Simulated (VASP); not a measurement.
# GaN: convergence, partial densities of the band edges

GaN, F-43m (no. 216), 2 atoms in the cell. PBEsol, partial densities of the band edges; PAW potentials Ga_d, N (PBE set). VASP 6.6.1.

Wanted: valence top by element within 0.01 shares; conduction bottom by element within 0.01 shares; evenness of the valence-top density within 0.02 (∫n)²/(V∫n²); evenness of the conduction-bottom density within 0.02 (∫n)²/(V∫n²).

POSCAR:
```
GaN
1.0
    0.0000000000      2.2535006075      2.2535006075
    2.2535006075      0.0000000000      2.2535006075
    2.2535006075      2.2535006075      0.0000000000
Ga N
1 1
Direct
    0.0000000000      0.0000000000      0.0000000000
    0.2500000000      0.2500000000      0.2500000000
```

The series start from Cutoff ENCUT (eV): 500; k mesh: 5 × 5 × 5; PREC: Accurate; ISYM: -1. Each series keeps the choices made before it, and each single choice may use up half of a tolerance. Times cover all steps of a run.

## Cutoff ENCUT (eV)

| Cutoff ENCUT (eV) | Valence top by element, largest deviation (shares) | Conduction bottom by element, largest deviation (shares) | Evenness of the valence-top density ((∫n)²/(V∫n²)) | Evenness of the conduction-bottom density ((∫n)²/(V∫n²)) | Time (s) |
|---|---|---|---|---|---|
| 300 | 0.002 | 0.002 | 0.181 | 0.350 | 13 |
| 400 | 0.000 | 0.000 | 0.177 | 0.348 | 17 |
| 500 | 0.000 | 0.000 | 0.177 | 0.348 | 21 |
| 700 (reference) | 0.000 | 0.000 | 0.177 | 0.348 | 36 |

Chosen: 300, the loosest value from which every tighter one stays within half of the tolerance.

## k mesh

| k mesh | Valence top by element, largest deviation (shares) | Conduction bottom by element, largest deviation (shares) | Evenness of the valence-top density ((∫n)²/(V∫n²)) | Evenness of the conduction-bottom density ((∫n)²/(V∫n²)) | Time (s) |
|---|---|---|---|---|---|
| 4 × 4 × 4 | 0.000 | 0.001 | 0.181 | 0.350 | 9.1 |
| 5 × 5 × 5 | 0.000 | 0.000 | 0.181 | 0.350 | 13 |
| 6 × 6 × 6 | 0.000 | 0.000 | 0.181 | 0.351 | 20 |
| 9 × 9 × 9 (reference) | 0.000 | 0.000 | 0.181 | 0.351 | 54 |

Chosen: 4 × 4 × 4.

## PREC

| PREC | Valence top by element, largest deviation (shares) | Conduction bottom by element, largest deviation (shares) | Evenness of the valence-top density ((∫n)²/(V∫n²)) | Evenness of the conduction-bottom density ((∫n)²/(V∫n²)) | Time (s) |
|---|---|---|---|---|---|
| Accurate | 0.000 | 0.000 | 0.181 | 0.350 | 9.1 |
| Normal | 0.000 | 0.000 | 0.181 | 0.350 | 6.2 |
| Single | 0.001 | 0.001 | 0.181 | 0.350 | 8.4 |

Chosen: Accurate; Normal would be accurate enough too and is faster here.

## ISYM

| ISYM | Valence top by element, largest deviation (shares) | Conduction bottom by element, largest deviation (shares) | Evenness of the valence-top density ((∫n)²/(V∫n²)) | Evenness of the conduction-bottom density ((∫n)²/(V∫n²)) | Time (s) |
|---|---|---|---|---|---|
| -1 | 0.000 | 0.000 | 0.181 | 0.350 | 9.1 |
| 2 | 0.000 | 0.000 | 0.181 | 0.350 | 5.3 |

Chosen: -1; 2 would be accurate enough too and is faster here.

## All choices together

| Input | Valence top by element, largest deviation (shares) | Conduction bottom by element, largest deviation (shares) | Evenness of the valence-top density ((∫n)²/(V∫n²)) | Evenness of the conduction-bottom density ((∫n)²/(V∫n²)) | Time (s) |
|---|---|---|---|---|---|
| program defaults, k points 0.5 per Å apart (naive) | 0.001 | 0.000 | 0.177 | 0.348 | 3.4 |
| chosen settings | 0.002 | 0.002 | 0.181 | 0.350 | 9.1 |
| reference settings throughout | 0.000 | 0.000 | 0.177 | 0.348 | 169 |

The tolerance is met.

Values of the reference run: Valence top by element: 0.1293, 0.8707 in the order of the elements; Conduction bottom by element: 0.5026, 0.4974 in the order of the elements.

## The input

INCAR.step1:
```
SYSTEM = GaN
  ALGO = Normal
  EDIFF = 1E-6
  ENCUT = 300
  GGA = PS
  ISMEAR = 0
  ISYM = -1
  KPAR = 2
  LASPH = .TRUE.
  LCHARG = .FALSE.
  LREAL = .FALSE.
  LWAVE = .TRUE.
  NBANDS = 16
  NELM = 120
  PREC = Accurate
  SIGMA = 0.02
```

INCAR.step2, as INCAR.step1 but for:
```
- KPAR = 2
- LWAVE = .TRUE.
+ IBAND = 7 8 9
+ ISTART = 1
+ KPUSE = 1
+ LPARD = .TRUE.
+ LWAVE = .FALSE.
```

INCAR.step3, as INCAR.step2 but for:
```
- IBAND = 7 8 9
+ IBAND = 10
```

INCAR.step4, as INCAR.step3 but for:
```
- IBAND = 10
- KPUSE = 1
+ EINT = 4.7154 5.2164
+ NBMOD = -2
```

INCAR.step5, as INCAR.step4 but for:
```
- EINT = 4.7154 5.2164
- NBMOD = -2
+ IBAND = 9 10
+ LSEPB = .TRUE.
```

KPOINTS:
```
Automatic mesh
0
Gamma
  4 4 4
  0 0 0
```

Commands (each step's output is kept before the next begins):
```
cat potpaw_PBE.64/Ga_d/POTCAR potpaw_PBE.64/N/POTCAR > POTCAR
cp INCAR.step1 INCAR
mpirun -np 2 vasp_std > vasp.out
cp INCAR.step2 INCAR
mpirun -np 1 vasp_std > vasp.out
mv PARCHG PARCHG.valence_top
cp INCAR.step3 INCAR
mpirun -np 1 vasp_std > vasp.out
mv PARCHG PARCHG.conduction_bottom
cp INCAR.step4 INCAR
mpirun -np 1 vasp_std > vasp.out
mv PARCHG PARCHG.top_0.5_eV_of_the_valence_band
cp INCAR.step5 INCAR
mpirun -np 1 vasp_std > vasp.out
```

The naive input happens to agree within the tolerance here, in 3.4 s.

The chosen input took VASP 6.6.1 9.1 s on 2 cores (Intel Xeon Platinum 8259CL @ 2.50GHz (Skylake/Cascade Lake)), a shared host.

## An input that fails: k point index beyond the mesh

VASP's message: One or more kpoints passed in KPUSE are larger than the total number of kpoints in WAVECAR. Please adjust your input and restart.

Changes against the starting input:
```
(step 2)
- KPUSE = 1
+ KPUSE = 99999
```
